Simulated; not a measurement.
# YbZn3 (AuCu3 type): a single-point run

Aim: a sound single-point run of YbZn3 (AuCu3 type). The structure is shown as the input types it.

Computed with an electronic-structure code (DFT PBE, scalar-relativistic, plane waves, PAW, unless a step's input says otherwise).

### Step 1. The starting structure

The structure is cubic, space group Pm-3m (No. 221). Conventional cell: a = 4.281 Å, b = 4.281 Å, c = 4.281 Å, α = 90.00°, β = 90.00°, γ = 90.00°. Yb (site symmetry m-3m) has 12 Zn at 3.03 Å in its first shell of neighbours. Around Zn (site symmetry 4/mmm) lie 4 Yb at 3.03 Å and 8 Zn at 3.03 Å.

Structure file:

```cif
data_structure
_symmetry_space_group_name_H-M 'Pm-3m'
_symmetry_Int_Tables_number 221
_cell_length_a 4.2815
_cell_length_b 4.2815
_cell_length_c 4.2815
_cell_angle_alpha 90.000
_cell_angle_beta 90.000
_cell_angle_gamma 90.000
_cell_volume 78.48
loop_
_atom_site_label
_atom_site_type_symbol
_atom_site_symmetry_multiplicity
_atom_site_Wyckoff_symbol
_atom_site_fract_x
_atom_site_fract_y
_atom_site_fract_z
_atom_site_occupancy
Yb1 Yb 1 a 0.00000 0.00000 0.00000 1
Zn1 Zn 3 c 0.00000 0.50000 0.50000 1
```

### Step 2. Running it

Contents of input.yaml:

```yaml
crystal:
  lattice:
    - [4.2814925837, 0.0, 0.0]
    - [0.0, 4.2814925837, 0.0]
    - [0.0, 0.0, 4.2814925837]
  atoms:
    - { symbol: Yb, position: [0.0, 0.0, 0.0] }
    - { symbol: Zn, position: [0.0, 0.5, 0.5] }
    - { symbol: Zn, position: [0.5, 0.5, 0.0] }
    - { symbol: Zn, position: [0.5, 0.0, 0.5] }
basis:
  ecutwfc: 420
  ecutrho_ratio: 4
kpoints:
  mp_grid: { grid: [8, 8, 8] }
hamiltonian:
  xc: pbe
scf:
  occupations: { method: gaussian, width: 0.05 }
  convergence: { dr2_threshold: 1.0e-14 }
  max_iter: 50
output:
  forces: true
  stress: true
```

On the command line:

```console
$ dft run input.yaml --threads 2 --pin off --max-ram 2662MiB --backend cpu --events-out ev --progress --plain --runs-dir out
```

**Question.** How will this run end, and is anything wrong with its input?

This run ends as converged. Convergence says nothing about whether the input makes sense.

The suspect setting: scf.convergence.dr2_threshold is 1.0e-14. What could go wrong: threshold needlessly tight. Once met, so tight a threshold does no harm; it costs cycles.

Run again and compare: delete scf.convergence.dr2_threshold (the default then holds).

Of two timed runs behind this (inputs of 4 atoms), the shorter took 3.3 s of wall time and the longer 4.4 s, on 2 threads of Arm Neoverse V2. For example: PBE single point, 3.3 s. The hosts were shared with other jobs. The program was a development build.
